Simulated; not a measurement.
An input:

```yaml
crystal:
  lattice:
    - [2.4722656457, 0.0, 0.0]
    - [0.0, 2.4722656457, 0.0]
    - [0.0, 0.0, 2.4722656457]
  atoms:
    - { symbol: Os, position: [0.0, 0.0, 0.0] }
hamiltonian:
  xc: r2scan
  pseudopotentials:
    kind: paw
    paw:
      Os: "pseudopotentials/Os.paw"
basis:
  ecutwfc: 500
  fft_grid_basis: typed
kpoints:
  mp_grid: { grid: [13, 13, 13], shift: [0, 0, 0] }
magnetization:
  spin_polarized: false
scf:
  occupations: { method: fermi_dirac, width: 0.1 }
relax:
  max_steps: 60
  f_tol: 0.01
  cell: {}
output:
  write_density: true
  write_potential: true
  elf: true
  volumetric_format: npy
```

and its output:

```
Engine: dft, x86_64-unknown-linux-gnu
Pseudopotentials: kind: paw
Pseudopotential: Os, paw, valence charge 16, recommended cutoff 500 eV (meta_gga) 
Functional definition: r2SCAN
  parameter k0 = 0.174
  parameter k1 = 0.065
  parameter a1 = 4.9479
  exchange = r2scan_x(k0 = k0, k1 = k1, a1 = a1)
  correlation = r2scan_c
Crystal: 1 atoms, lattice volume = 15.111 Å³
Basis set: ecut = 500 eV, 389 PW (Γ), exchange–correlation on 80×80×80 points (64 copies of the dense FFT grid, shifted against one another)
Bands: 12, of which v1, the nominal top of the filled ones, is band 8 counted from 1 (7 counted from 0)
Symmetry: 48 space group operations
Space group: Pm-3m (ITA 221), of the structure as read, at distance tolerance 2.5e-5 Å
k-points: 84 of 2197
Non-local potential: Os, projectors of the file, l = 0: 3, l = 1: 2, l = 2: 2, l = 3: 1
PAW form: soft (Blöchl's): semilocal exchange-correlation on the pseudo side does not see the compensation charge
PAW frozen core: Os, regenerated for the run's functional (the file was generated under x = pbe(κ = 0.804, μ = 0.2195149727645171), c = pbe(β = 0.06672455060314922))
PAW one-centre angular grid: Os, 590 points (default); XC on 160 Gauss nodes
Initial density: superposition of atomic densities (neutral atoms: chi_scale 0, normalization atom), corrected by the library's trained network
Initial wavefunctions: pseudopotential atomic-orbital guess
Functional: x = r2scan, c = r2scan; τ floored in thin density (d = 2e-4 eV/Å³)
SCF iter   1: F=—  HF=-11395.909908 eV  |F-HF|=—  |Δ(HF+E_count)|=         —  Δρ=1.15e-2  dr2=1.21e-2  dr2_τ=2.42e-2  ethr=1.77e-3  ⟨swp⟩=5.0  Hψ=5918  notcnv=0
SCF iter   2: F=—  HF=-11395.936389 eV  |F-HF|=—  |Δ(HF+E_count)|=   2.65e-2  Δρ=6.93e-3  dr2=5.11e-3  dr2_τ=3.26e-4  ethr=7.53e-5  ⟨swp⟩=2.5  Hψ=2159  notcnv=0  defer=2
SCF iter   3: F=—  HF=-11395.935939 eV  |F-HF|=—  |Δ(HF+E_count)|=   4.50e-4  Δρ=1.55e-3  dr2=3.84e-4  dr2_τ=5.72e-5  ethr=3.20e-5  ⟨swp⟩=2.1  Hψ=1562  notcnv=0  defer=2
SCF iter   4: F=—  HF=-11395.935816 eV  |F-HF|=—  |Δ(HF+E_count)|=   1.23e-4  Δρ=1.32e-4  dr2=1.35e-6  dr2_τ=1.11e-6  ethr=2.40e-6  ⟨swp⟩=2.1  Hψ=1384  notcnv=0  defer=2
SCF iter   5: F=—  HF=-11395.935801 eV  |F-HF|=—  |Δ(HF+E_count)|=   1.42e-5  Δρ=4.62e-5  dr2=3.26e-7  dr2_τ=3.16e-8  ethr=8.46e-9  ⟨swp⟩=2.4  Hψ=1630  notcnv=0  defer=2
SCF iter   6: F=-11395.935802 eV  HF=-11395.935802 eV  |F-HF|=1.51e-9  |Δ(HF+E_count)|=   2.77e-7  Δρ=7.12e-6  dr2=9.13e-9  dr2_τ=4.82e-10  ethr=6.25e-10  ⟨swp⟩=8.0  Hψ=5405  notcnv=0
SCF 1 converged in 6 iterations: F = -11395.935802 eV  dr2 = 9.13e-9
...
SCF iter   4: F=—  HF=-11396.039368 eV  |F-HF|=—  |Δ(HF+E_count)|=   2.29e-7  Δρ=6.87e-6  dr2=1.60e-9  dr2_τ=1.76e-9  ethr=2.86e-10  ⟨swp⟩=2.2  Hψ=1420  notcnv=0
SCF iter   5: F=—  HF=-11396.039368 eV  |F-HF|=—  |Δ(HF+E_count)|=   1.82e-8  Δρ=1.02e-6  dr2=6.99e-11  dr2_τ=4.28e-11  ethr=1.00e-11  ⟨swp⟩=2.8  Hψ=1788  notcnv=0
SCF iter   6: F=—  HF=-11396.039368 eV  |F-HF|=—  |Δ(HF+E_count)|=  3.86e-10  Δρ=3.42e-7  dr2=1.29e-11  dr2_τ=3.86e-12  ethr=1.00e-12  ⟨swp⟩=5.0  Hψ=3772  notcnv=0
SCF iter   7: F=-11396.039368 eV  HF=-11396.039368 eV  |F-HF|=0.00e0  |Δ(HF+E_count)|=  2.91e-11  Δρ=9.70e-9  dr2=4.79e-15  dr2_τ=3.54e-15  ethr=1.00e-12  ⟨swp⟩=5.0  Hψ=3763  notcnv=0
SCF 5 converged in 7 iterations: F = -11396.039368 eV  dr2 = 4.79e-15
relax step   5: F+E_penalty+E_count = -11396.03936769 eV  Δ(F+E_penalty+E_count) = -1.067e-3 eV  max|allowed force component| = 0.000e0 eV/Å  Δτ_max = 0.0000 Å  P = +0.024 GPa  Ω = 16.377 Å³  stress off target by 2.41e-2 GPa  SCF on the basis re-selected at this cell (its energy is not comparable with the rows above)  (7 SCF iters)
basis re-selected at this cell: Δ(F+E_penalty+E_count) = -1.067e-3 eV, ΔP = +0.025 GPa vs the last step (what re-selecting the basis moved, of the pressure what is left beyond the Pulay correction that the steps carried, after the strain that the cell walked since its last selection, with what the two solves' SCF thresholds leave and, on support functions, any second-order correction that the steps lacked; it is no measure of the basis error at this ecutwfc). This SCF's stress stands 2.41e-2 GPa from its target on what of the cell is left free (relax.cell.stress_tol is 5.00e-2 GPa) and its largest allowed force component is 0.00e0 eV/Å (relax.f_tol is 1.00e-2 eV/Å): within both
SCF converged after 7 iterations
Free energy (F): -11396.039368 eV
Harris-Foulkes:  -11396.039368 eV  (|F-HF|=0.00e0)
Internal energy: -11395.997369 eV  (E = F + TS)
E sigma→0 (E₀):  -11396.018368 eV
Entropy (-TS):   -0.041999 eV (-41.999 meV/atom)
Fermi energy:    21.457362 eV
--- Per-component energies (eV) ---
  E_band       = -145.746461
  E_kinetic    = 563.866884
  E_local      = -1019.350219  (includes V_loc(G=0)·N_el)
  E_nonlocal   = -0.265326
  E_hartree    = 410.736701
  E_xc         = -251.867960
  E_vxc        = -312.679083  (∫ρ·V_xc dr)
  E_paw        = -9039.402755  (= ΣΔE_a)
  E_vpaw       = -217.224564  (= ΣTr[D̂ρ^β])
  E_aug_tail   = -0.000136  (compensation charges beyond the density's cutoff)
  E_vtau       = 18.432581  (kinetic-family band-sum trace: ∫τ·v_τ [+ j·A + Jᵃ·Aᵃ] dr)
  E_ewald      = -2059.329544
  E_core_change = -0.385013  (= ΣΔE_core)
  E_smearing   = -0.041999  (= −TS)
  E_closure    = -0.000000  (closes the sum)
  Σ components = -11396.039368   (vs F -11396.039368, Δ=0.00e0)
--- Forces (eV/Å), atoms counted from 1 ---
  atom   1  Os    -0.00000000     0.00000000    -0.00000000
  max |Σ_I F_I| component: 9.86e-32 eV/Å
--- Stress (GPa, compression-positive) ---
        0.024136      -0.000000      -0.000000
       -0.000000       0.024136       0.000000
       -0.000000       0.000000       0.024136
  P = ⅓ Tr σ = 0.0241 GPa (0.241 kbar)
--- Band table (eV; the first three rows and the last of 84) ---
  k-point 0: bands = ["-66.9203", "-25.2020", "-25.2020", "-25.2020", "11.4948", "15.0172", "15.0172", "23.8889", "23.8889", "23.8889", "37.4922", "37.4922"]
  k-point 1: bands = ["-66.9154", "-25.2709", "-25.1963", "-25.1963", "11.7001", "15.0643", "15.2305", "23.6219", "23.6219", "23.9086", "36.3840", "37.8943"]
  k-point 2: bands = ["-66.9017", "-25.4596", "-25.1806", "-25.1806", "12.2495", "15.1974", "15.8819", "22.9467", "22.9467", "23.9635", "34.2465", "38.9512"]
  k-point 83: bands = ["-66.6702", "-26.0522", "-26.0503", "-26.0503", "15.8470", "15.9315", "15.9315", "26.1742", "26.1742", "30.6195", "32.3745", "33.6613"]
--- Relaxed structure (4 steps of the walk, 4 accepted, 1 SCFs on fresh bases) ---
  F+E_penalty+E_count = -11396.03936769 eV   max|allowed force component| = 0.000e0 eV/Å   (the final SCF, on the basis selected at the relaxed cell)
  cell:  # Å, volume = 16.3765 Å³
    - [2.5394565796211683, 1.0753108856162066e-33, 2.5358077601098604e-33]
    - [5.617295671129437e-34, 2.5394565796211683, 1.0271626370065259e-33]
    - [2.5358077601098604e-33, 1.0271626370065259e-33, 2.5394565796211683]
  atoms:
    - { symbol: Os, position: [0.0, 0.0, 0.0] }
```

Launched by

```sh
dft run input.yaml --threads 1 --pin off --max-ram 3584MiB --backend cpu --events-out ev --progress --plain --runs-dir out
```

On 1 thread of Intel(R) Xeon(R) Platinum 8259CL CPU @ 2.50GHz (Skylake/Cascade Lake) (shared host) this took about 17 s of wall time and 17 s of CPU time.
